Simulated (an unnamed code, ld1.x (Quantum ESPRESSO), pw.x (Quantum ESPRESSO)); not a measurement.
**Equation-of-state test of one PAW potential (P (Z = 15))**

ld1.x (Quantum ESPRESSO) 7.5 input, shortened:

```
&input
   title='P', zed=15., rel=1, dft='PBESOL', iswitch=3,
   config='[Ne] 3s2 3p3'
 /
 &inputp
   pseudotype=3, lpaw=.true., tm=.true., lloc=-1, rcloc=1.85,
   nlcc=.true., new_core_ps=.true., rcore=1.00,
   which_augfun='PSQ', rmatch_augfun=1.25
 /
4
3S  1  0   2.00   0.00  1.15  1.60  0.0
3S  1  0   0.00   1.55  1.15  1.60  0.0
3P  2  1   3.00   0.00  1.65  1.95  0.0
3P  2  1   0.00   0.35  1.65  1.95  0.0
 &test
   configts(1)='3s2 3p3'
 /
```

Crystal test: fcc P in pw.x 7.5, no spin, 15³ k-points, Fermi–Dirac smearing 0.01 Ry, cutoffs 40/320 Ry. The reference is all-electron LAPW (unnamed code) with the same functional, mesh and smearing; V0 and B0 come from Birch–Murnaghan fits to the pressures at five volumes. Errors are pseudo minus all-electron; Δ is the rms difference of the E(V) curves that follow from these fits, minima aligned, over ±6 % about the mean V0. Mesh and smearing are coarse, so the numbers serve the comparison and aren't converged zero-temperature values; the lattice is a test structure that the element need not adopt.

All-electron: a0 = 3.827 Å (V0 = 14.01 Å³/atom), B0 = 103.0 GPa.

Task: How far does the potential miss the all-electron equation of state?

Result: mean pressure error (GPa): +8.61. The pressure does not cross zero within the volumes sampled, so no fit is given. This is a poor potential for the solid. The atomic tests give no hint of an error of this size, and its cause was not traced.

| V (Å³/atom) | P all-electron (GPa) | P pseudo (GPa) |
| --- | --- | --- |
| 13.391 | 5.09 | 15.36 |
| 13.744 | 2.06 | 11.42 |
| 14.096 | -0.60 | 7.93 |
| 14.448 | -2.97 | 4.80 |
| 14.801 | -5.09 | 2.02 |

Task: At the middle volume, how do free energy and pressure move when the wave cutoff is lowered (ecutrho held at 320 Ry)?

Result:

```
cutoff (Ry)  shift of F (meV/atom)  shift of P (GPa)
         18                  +18.8             -0.71
         24                   +6.7             -0.12
         32                   +1.5             -0.07
```

The run at the middle volume (120 k-points, 5 iterations) took about 4.6 s on one core of a shared host (Neoverse-V2, 48 threads, 185 GiB, load 28).
